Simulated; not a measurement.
A 12-atom cell of ZrSnO4 built on tetragonal HfO2 (it has left that coordination): a band-structure calculation (PBE). The geometry is the r2SCAN minimum.

```yaml
crystal:
  lattice:
    - [5.4206471463, 0.0, -0.5451961224]
    - [0.0, 3.4801819684, 0.0]
    - [-0.7489728813, 0.0, 7.5010608938]
  atoms:
    - { symbol: Zr, position: [0.2628386889, 0.25, 0.0895430682] }
    - { symbol: Zr, position: [0.7371613111, 0.75, 0.9104569318] }
    - { symbol: O, position: [0.4339928867, 0.25, 0.8650116946] }
    - { symbol: O, position: [0.5660071133, 0.75, 0.1349883054] }
    - { symbol: O, position: [0.0776547029, 0.75, 0.1170294784] }
    - { symbol: O, position: [0.9223452971, 0.25, 0.8829705216] }
    - { symbol: Sn, position: [0.2676463381, 0.25, 0.5907683441] }
    - { symbol: Sn, position: [0.7323536619, 0.75, 0.4092316559] }
    - { symbol: O, position: [0.4289192756, 0.25, 0.3695849706] }
    - { symbol: O, position: [0.5710807244, 0.75, 0.6304150294] }
    - { symbol: O, position: [0.0832691721, 0.75, 0.6197046514] }
    - { symbol: O, position: [0.9167308279, 0.25, 0.3802953486] }
kpoints:
  mp_grid: { grid: [6, 8, 4] }
  band_path:
    path:
      - [0.0, 0.0, 0.0]
      - [4.42864477235e-34, 0.5, 5.022546185879e-18]
      - [4.382548755027e-18, 0.5, 0.5]
      - [8.799985812615e-18, 1.336368278727e-34, 0.5]
      - [0.0, 0.0, 0.0]
      - [-0.5, 7.9801123434e-19, 0.5]
      - [-0.5, 0.5, 0.5]
      - [4.42864477235e-34, 0.5, 5.022546185879e-18]
      - [-0.5, 0.5, -1.714017544802e-17]
      - [-0.5, 7.9801123434e-19, -2.597504956319e-17]
      - [0.0, 0.0, 0.0]
    npoints: 10
hamiltonian:
  xc: pbe
scf:
  occupations: { method: fermi_dirac, width: 0.02 }
  n_extra_bands: 7
output:
  forces: true
  stress: true
  eigenvalues: true
  write_density: true
  write_potential: true
  elf: true
  volumetric_format: npy
```

In the abridged output below, numbers in square brackets stand for lines, or ends of lines, that were taken out.
```
scf.n_extra_bands = 7 over 50 filled bands (N_el = 100.0): the run solves 57 bands
Functional definition: PBE
Crystal: 12 atoms, lattice volume = 140.085 Å³
Basis set: ecut = 420 eV, 2719 PW (Γ)
[1]
Free energy (F): -24964.937831 eV
[2]
--- Per-component energies (eV) ---
  E_band       = -261.902146
  E_kinetic    = 2458.557722
  E_local      = -5225.198386
  E_nonlocal   = 477.325728
  E_hartree    = 2272.849859
  E_xc         = -1678.825953
  E_vxc        = -1329.483545
  E_paw        = -15465.822405
  E_vpaw       = -1188.826416
  E_ewald      = -7803.844161
--- Forces (eV/Å), atoms counted from 1 ---
[3]
--- Stress (GPa, compression-positive) ---
        5.734010       0.000000       0.035310
        0.000000       5.979178       0.000000
        0.035310       0.000000       5.989937
  P = ⅓ Tr σ = 5.9010 GPa (59.010 kbar)
--- Band table (eV; the first three rows and the last of 70) ---
[4]
```

The rows of the band table are 0: (0, 0, 0) = Γ, 1: (0, 0, 1/4), 2: (0, 0, -1/2) = B, 69: (-1/2, -1/2, -1/2) = E.

Problem. Give the withheld lines. They hold the Fermi energy and the band table, the forces, the symmetry found.

Solution.
```
[1]
Symmetry: 4 space group operations
Space group: P21/m (ITA 11)
[2]
Fermi energy:    11.487335 eV
[3]
  atom   1  Zr    -0.01052      0.00000    -0.04626
  atom   2  Zr      0.01052      0.00000      0.04626
  atom   3  O       0.07099      0.00000      0.20521
  atom   4  O     -0.07099      0.00000    -0.20521
  atom   5  O     -0.03578      0.00000      0.06847
  atom   6  O       0.03578      0.00000    -0.06847
  atom   7  Sn      0.05014      0.00000    -0.00758
  atom   8  Sn    -0.05014      0.00000      0.00758
  atom   9  O       0.01494      0.00000    -0.23502
  atom  10  O     -0.01494      0.00000      0.23502
  atom  11  O     -0.18263      0.00000      0.22364
  atom  12  O       0.18263      0.00000    -0.22364
[4]
  k-point 0: bands = […, 9.2296, 9.4177, 9.6054, 9.7660, 9.9803, 10.0129, 12.8774, 14.0572, 14.6340, 15.3040, …]
  k-point 1: bands = […, 9.2968, 9.3741, 9.6172, 9.6826, 9.8156, 10.0131, 13.0827, 14.2200, 14.7099, 15.2320, …]
  k-point 2: bands = […, 9.3036, 9.3426, 9.3495, 9.6202, 9.7914, 9.9900, 13.2965, 14.5093, 14.7919, 14.9622, …]
  k-point 69: bands = […, 9.3015, 9.3015, 9.4083, 9.4083, 9.8908, 9.8908, 14.8602, 14.8602, 15.3103, 15.3103, …]
```
Only the leading digits can be foreseen; the rest is this run's record.

Problem. It took 8.5 s on 1 × NVIDIA H100 80GB HBM3 with 2 threads of AMD EPYC 7R13 Processor (Zen 3), with other jobs on the host, load about 1.4 per core. What peak of host memory did it reach?

Solution. About 1.4 GiB.

Note: simulated data, non-magnetic, for a generated structure that need not be the stable one.

Spin-orbit coupling is left out.
